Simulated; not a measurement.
Input and output of a single-point calculation on AlIn2As3, ordered on the zincblende lattice (I-4m2) with 6 atoms a cell (a plane-wave code, HSE06). Cell and atoms come from a relaxation with r2SCAN.

```yaml
crystal:
  lattice:
    - [-2.1051513692, 2.1051513692, 8.9558972924]
    - [2.1051513692, -2.1051513692, 8.9558972924]
    - [2.1051513692, 2.1051513692, -8.9558972924]
  atoms:
    - { symbol: Al, position: [0.0, 0.0, 0.0] }
    - { symbol: As, position: [0.4258002758, 0.9258002758, 0.5] }
    - { symbol: In, position: [0.3374135546, 0.3374135546, 0.0] }
    - { symbol: As, position: [0.75, 0.25, 0.5] }
    - { symbol: In, position: [0.6625864454, 0.6625864454, 0.0] }
    - { symbol: As, position: [0.0741997242, 0.5741997242, 0.5] }
kpoints:
  mp_grid: { grid: [6, 6, 6] }
  band_path:
    path:
      - [0.0, 0.0, 0.0]
      - [0.0, 0.0, 0.5]
      - [0.25, 0.25, 0.25]
      - [0.0, 0.5, 0.0]
      - [0.5, 0.5, -0.5]
      - [0.2638130142, 0.7361869858, -0.2638130142]
      - [-0.2638130142, 0.2638130142, 0.2638130142]
      - [-0.0276260284, 0.0276260284, 0.5]
      - [0.5, 0.5, -0.0276260284]
    npoints: 1
hamiltonian:
  xc: hse06
scf:
  occupations: { method: fixed }
  n_extra_bands: 5
output:
  forces: true
  stress: true
  eigenvalues: true
```

Some lines of the output have been replaced by numbered gaps.
```
scf.n_extra_bands = 5 over 37 filled bands (N_el = 74.0): the run solves 42 bands
Functional definition: HSE06
Crystal: 6 atoms, lattice volume = 158.758 Å³
[1]
Symmetry: 8 space group operations
Space group: I-4m2 (ITA 119)
k-points: 30 of 216 (time reversal used)
Exchange kernel: α = 0.2500, screened, ω = 0.2079 Å⁻¹, Wigner–Seitz truncation, v(0) = 1046.8852 eV·Å³, q-mesh 6×6×6
hybrid outer 1: dexx = +2.431e-2 eV, tail = 1.40e-4 eV
hybrid outer 2: dexx = +2.021e-6 eV, tail = 6.20e-8 eV, Δε = 1.49e-3 eV, ΔF = 3.51e-3 eV/Å
NSCF: frozen V_eff on 9 k-points
hybrid SCF converged: 2 outer / 14 inner (+5 warm-up)
Free energy (F): -26315.568017 eV
[2]
--- Forces (eV/Å), atoms counted from 1 ---
[3]
--- Stress (GPa, compression-positive) ---
        0.072182       0.000000       0.000000
        0.000000       0.072182       0.000000
        0.000000       0.000000      -0.052549
  P = ⅓ Tr σ = 0.0306 GPa (0.306 kbar)
--- Band table (eV; the first three rows and the last of 30) ---
[4]
```

The rows of the band table are 0: (0, 0, 0) = Γ, 1: (0, 0, 1/6), 2: (0, 0, 1/3), 29: (-1/2, -1/2, -1/2) = M.

Question: Fill in the blanks. They hold the Fermi energy and the band table, the forces, cutoff and plane waves at Γ.

Answer:
```
[1]
Basis set: ecut = 420 eV, 3097 PW (Γ), FFT grids on a1+a3, a2+a3, a3
[2]
Fermi energy:    6.840545 eV
[3]
  atom   1  Al      0.00000      0.00000      0.00000
  atom   2  As      0.00000      0.00000    -0.04028
  atom   3  In      0.00000      0.00000      0.00476
  atom   4  As      0.00000      0.00000      0.00000
  atom   5  In      0.00000      0.00000    -0.00476
  atom   6  As      0.00000      0.00000      0.04028
[4]
  k-point 0: bands = […, 4.4391, 5.0672, 5.0672, 6.6311, 6.8405, 6.8405, 7.8931, 9.2077, 9.4375, 10.0082, …]
  k-point 1: bands = […, 3.8891, 4.3703, 5.0360, 5.0453, 5.8992, 6.0375, 10.0515, 10.4813, 10.5836, 11.1399, …]
  k-point 2: bands = […, 3.1512, 3.1851, 4.7722, 4.8037, 4.9932, 5.2119, 9.3022, 9.6084, 9.8032, 10.5222, …]
  k-point 29: bands = […, 4.2320, 4.6302, 5.7981, 5.7981, 6.1606, 6.1606, 8.8245, 9.4865, 10.2171, 10.2324, …]
```
The trailing digits, and the zero of the energies, depend on the potentials and thresholds.

With HSE06 the gap is 1.05 eV and direct, at Γ. Edges are sought over the mesh and the listed points. The mean stress, 0.0 GPa, is small, and the program warns that its thresholds are loose for a hybrid's stress. The largest force is 0.04 eV/Å.

Wall time 3.1 min on 1 × NVIDIA H100 80GB HBM3 with 2 threads of AMD EPYC 7R13 Processor (Zen 3), with other jobs on the host, load about 1.5 per core; peak host memory 8.7 GiB.

Simulation only: spin-unpolarised, and no claim that this is the phase found in nature.

No spin-orbit coupling is included; it can move band edges with weight on the heavy atoms by tenths of an eV.
